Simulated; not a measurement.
SrHfN2, ordered on the rocksalt lattice (R-3m) with 4 atoms a cell, relaxed with r2SCAN: 7 runs, each a construction of maximally localised Wannier functions. Space group R-3m (No. 166), trigonal; a = 3.341 Å, c = 17.711 Å in the conventional setting, 14.27 Å³ an atom. Sr has 6 N at 2.63 Å; Hf has 6 N at 2.26 Å; N has 3 Hf at 2.26 Å and 3 Sr at 2.63 Å. Spin-unpolarised throughout. Whether this structure exists isn't addressed.

```
CELL_PARAMETERS angstrom
1.67060 0.96452 5.90375
-1.67060 0.96452 5.90375
0.00000 -1.92904 5.90375
ATOMIC_POSITIONS crystal
Sr 0.00000 0.00000 0.00000
Hf 0.50000 0.50000 0.50000
N 0.23280 0.23280 0.23280
N 0.76720 0.76720 0.76720
```

Windows count from the top of the filled bands; a dash means that no such window was set (without an outer window there is no disentanglement).

```tsv
functional	SCF mesh	trial orbitals	functions	mesh	window (eV)	frozen (eV)	Ω total (Å²)	Ω invariant (Å²)	largest spread (Å²)	least projectability	interpolation miss of the model's filled bands (eV, to the nearest computed level)
PBE	8×8×8	N s, N p	8	6×6×6	–	–	14.48	13.00	2.09	0.51	0.057
PBE	8×8×8	N s, N p	8	4×4×4	–	–	13.23	11.82	1.92	0.51	0.157
PBE	8×8×8	N s, N p	8	8×8×8	–	–	15.02	13.53	2.15	0.51	0.029
PBE	8×8×8	N p	6	6×6×6	–	–	12.43	12.06	2.19	0.76	0.059
r2SCAN	8×8×8	N s, N p	8	6×6×6	–	–	13.61	12.13	1.92	0.67	0.043
r2SCAN	8×8×8	N p	6	6×6×6	–	–	11.84	11.52	2.07	0.77	0.045
HSE06	6×6×6	N p	6	6×6×6	–	–	11.55	11.28	2.01	0.77	–
```

A dash in the last column means that the miss wasn't evaluated.

For N s, N p with PBE the spread goes 13.23 Å² (4×4×4), 14.48 Å² (6×6×6), 15.02 Å² (8×8×8).

The runs are scalar-relativistic, without spin-orbit coupling.

Run times: 7 timed runs behind this (inputs of 4 atoms) took 2.5 s to 3.8 min of wall time each (median 5.2 s), on 4 threads of Arm Neoverse V2. Launch command: `dft run input.yaml --threads 4 --pin off --max-ram 3686MiB --backend cpu --events-out ev --progress --plain --runs-dir out`. The hosts were shared, so the times are rough. The program was a development build.
